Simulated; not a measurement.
Elements on the sites of an ideal wurtzite lattice, at a guessed lattice constant:

```xyz
16
Lattice="0.0000 0.0000 -5.0925 3.1435 5.4447 0.0000 3.1435 -5.4447 0.0000" Properties=species:S:1:pos:R:3 pbc="T T T"
N     1.5718   -0.9074   -3.1675
N     3.1435   -3.6298   -3.1675
N     3.1435    1.8150   -3.1675
N     4.7153   -0.9074   -3.1675
N     3.1435   -1.8150   -0.6213
N     1.5718    0.9074   -0.6213
N     4.7153    0.9074   -0.6213
N     3.1435    3.6298   -0.6213
Al    1.5718   -0.9074    0.0000
Al    4.7153   -0.9074    0.0000
Al    1.5718    0.9074   -2.5463
Al    4.7153    0.9074   -2.5463
Ga    3.1435   -3.6298    0.0000
Ga    3.1435    1.8150    0.0000
Ga    3.1435   -1.8150   -2.5463
Ga    3.1435    3.6298   -2.5463
```

Cell and atoms were relaxed without symmetry on coarser meshes and computed once more. Theory: DFT PBE, scalar-relativistic, plane waves, PAW.

Plane waves to 420 eV, a k mesh through Γ of 3×4×4 on the computed 16-atom cell and Gaussian smearing (0.02 eV); no spin polarisation.

The relaxation ran on 2×2×2 (shifted) k points with a smearing of 0.1 eV, from sites shaken by 0.02 Å.

Question: What does the relaxation give?

Answer: A volume of 11.19 Å³/atom and a gap on the mesh of 2.84 eV. The atoms leave their sites by 0.04 Å (root mean square) and 0.06 Å at most, and the cell stretches by up to 0.3 % at fixed volume.

```xyz
16
Lattice="0.0000 0.0000 -5.1408 3.1785 5.4774 0.0000 3.1785 -5.4773 0.0000" Properties=species:S:1:pos:R:3 pbc="T T T"
N     1.5807   -0.8773   -3.2308
N     3.1699   -3.7004   -3.1551
N     3.1699    1.7771   -3.1551
N     4.7591   -0.8772   -3.2308
N     3.1700   -1.7856   -0.5846
N     1.5807    0.8687   -0.6605
N     4.7591    0.8688   -0.6604
N     3.1699    3.6918   -0.5847
Al    1.5807   -0.9118   -5.1377
Al    4.7591   -0.9117   -5.1377
Al    1.5807    0.9032   -2.5673
Al    4.7591    0.9033   -2.5673
Ga    3.1699   -3.6656   -5.1368
Ga    3.1699    1.8119   -5.1367
Ga    3.1700   -1.8204   -2.5664
Ga    3.1700    3.6571   -2.5663
```

The final mesh leaves forces up to 0.04 eV/Å and stresses up to 0.4 GPa: the relaxation ran on a coarser mesh, so the cell's shape, its bonds and its energy belong partly to that mesh.

The k mesh is coarse. An odd mesh misses points on the zone edge, so a gap read on it can be too wide.

Cost: 2 runs of about 0.89 core-minutes in all (earlier runs that led there not counted), on Intel Xeon 6975P-C (Granite Rapids) (shared hosts).